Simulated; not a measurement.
**TiS2: the band gap up the ladder of functionals**

An exercise on one series of results from a longer session: the logs are not shown, and one member is left open.

Program: an electronic-structure code. PAW datasets, plane waves. These are computed values for a spin-unpolarised cell that may be hypothetical; none is a measurement.

## The structure to begin with

The cell was relaxed beforehand with r2SCAN.

The sheet's in-plane cell has a = 3.425 Å, b = 3.425 Å (γ = 120.0°), and its outermost atoms lie 2.80 Å apart along the normal. Ti has 6 S at 2.42 Å; S has 3 Ti at 2.42 Å.

Structure file:

```
CELL_PARAMETERS angstrom
3.42550 0.00000 0.00000
-1.71275 2.96657 0.00000
0.00000 0.00000 30.11318
ATOMIC_POSITIONS crystal
Ti 0.00000 0.00000 0.29887
S 0.33333 0.66667 0.34540
S 0.66667 0.33333 0.25234
```
The sheet repeats along a and b alone.

The first run:

input.yaml reads:

```yaml
crystal:
  lattice:
    - [3.4254994313, 0.0, 0.0]
    - [-1.7127497157, 2.9665695281, 0.0]
    - [0.0, 0.0, 30.1131831856]
  atoms:
    - { symbol: Ti, position: [0.0, 0.0, 0.2988724222] }
    - { symbol: S, position: [0.3333333333, 0.6666666667, 0.3454003526] }
    - { symbol: S, position: [0.6666666667, 0.3333333333, 0.2523444918] }
  periodic: [true, true, false]
kpoints:
  mp_grid: { grid: [12, 12, 1] }
  band_path:
    path:
      - [0, 0, 0]
      - [0.5, 0, 0]
      - [0.3333333333333, 0.3333333333333, 0]
      - [0, 0, 0]
    npoints: 10
hamiltonian:
  xc: pbe
scf:
  occupations: { method: fermi_dirac, width: 0.02 }
  n_extra_bands: 4
output:
  forces: true
  stress: true
  eigenvalues: true
```

Started as:

```bash
dft run input.yaml --threads 2 --pin off --max-ram 20275MiB --backend cpu --events-out ev --progress --plain --runs-dir out
```

Among the steps run: PBE bands along the symmetry lines; r2SCAN at the same geometry; Single point with HSE06; Single point with PBE0; Single point with LDA.

One table of the session follows, with a row left open; its other results are not shown here.

| level | gap (eV) |
| --- | --- |
| PBE | 0.13 |
| r2SCAN | 0.35 |
| HSE06 | 0.84 |
| PBE0 | 1.49 |
| LDA | ? |

Q: Estimate the row for LDA from the others.

The run gave: gap (eV): 0.03. In the column «gap (eV)» it is the lowest.

Meshes: PBE 12×12×1, r2SCAN 12×12×1, HSE06 6×6×1, PBE0 6×6×1, LDA 12×12×1

The gap runs from 0.03 eV (LDA) to 1.49 eV (PBE0). PBE reaches 15 % of the HSE06 value, and r2SCAN 42 %. PBE0 lies 0.65 eV above HSE06, which differs from it by screening the long-range exchange.

Limits of these values: Warnings in the runs' records: stress exchange threshold loose, stress scf threshold loose, xc potential rough in thin density.

Wall-clock times with 3 atoms in the input: LDA single point, 3.2 s on 2 threads; PBE band structure, 3.7 s on 2 threads; r2SCAN single point, 8 s on 2 threads; PBE0 single point, 25 s on one NVIDIA H100 GPU, with 2 threads; HSE06 single point, 27 s on one NVIDIA H100 GPU, with 2 threads. They ran on 2 threads of AMD EPYC 7R13 (Zen 3), plus one NVIDIA H100 GPU for 2 of the runs. Each time covers all that its run computed. The hosts were shared with other jobs. The program was a development build.
